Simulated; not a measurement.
The calculation used an electronic-structure code, DFT PBE, scalar-relativistic, plane waves, PAW. All cells share a 420 eV cutoff and Γ-centred k meshes spaced at most about 0.3 Å⁻¹ (about 0.25 or finer for metals, 2π included). Spin is collinear in cells that carry moments; the others ran without spin or lost their moments.

All energies are static (0 K, no zero-point motion).

Compare these two cells of Ca3TiN, each relaxed at this level.

A. (parallel moments up to 2.4 μB)

Space group Pm-3m (No. 221). a = 4.993 Å, b = 4.993 Å, c = 4.993 Å, α = 90.00°, β = 90.00°, γ = 90.00°
| atom | site | symmetry | x | y | z |
| --- | --- | --- | --- | --- | --- |
| Ca | 3d | 4/mm.m | 0.5000 | 0.0000 | 0.0000 |
| Ti | 1b | m-3m | 0.5000 | 0.5000 | 0.5000 |
| N | 1a | m-3m | 0.0000 | 0.0000 | 0.0000 |

B. (no moments)

Space group P6/mmm (No. 191). a = 7.074 Å, b = 7.074 Å, c = 3.787 Å, α = 90.00°, β = 90.00°, γ = 120.00°
| atom | site | symmetry | x | y | z |
| --- | --- | --- | --- | --- | --- |
| Ca | 3g | mmm | 0.5000 | 0.0000 | 0.5000 |
| Ti | 1b | 6/mmm | 0.0000 | 0.0000 | 0.5000 |
| N | 1a | 6/mmm | 0.0000 | 0.0000 | 0.0000 |

Question: Which form is favoured at zero pressure, and by what margin per atom?

Answer: A is lower, by 274 meV/atom. A has the antiperovskite type, space group Pm-3m (No. 221), 24.9 Å³/atom and no gap on its mesh; B has space group P6/mmm (No. 191), 32.8 Å³/atom and no gap. Counting Ca or Ti atoms around N (for each partner element, those within 1.25 times its shortest distance or 1.15 times the sum of covalent radii, where it is the nearest in units of that sum or under 1.3), A has N 6 and B has N 2. Their magnetic states differ too, which can make part of the margin. The denser one is the lower, and pressure would at first widen the difference. Even the lower one lies +0.03 eV/atom against the reference forms of the elements (uncorrected), a margin that errors in the energy of the gaseous reference can exceed. In A, Ca has 2 N at 2.50 Å, 4 Ti at 3.53 Å and 8 Ca at 3.53 Å; Ti is surrounded by 12 Ca at 3.53 Å; N has 6 Ca at 2.50 Å. In B, Ca is surrounded by 4 Ca at 3.54 Å, 2 Ti at 3.54 Å, 2 Ca at 3.79 Å and 4 N at 4.01 Å; around Ti lie 2 N at 1.89 Å and 6 Ca at 3.54 Å; N has 2 Ti at 1.89 Å, 2 N at 3.79 Å and 12 Ca at 4.01 Å. Both come from invented guesses.

The magnetic state reached may not be the lowest. Cells relaxed within their symmetry can be saddle points. Some structure types and database cells were kept out of the candidates from the start, so a known form may be missing.
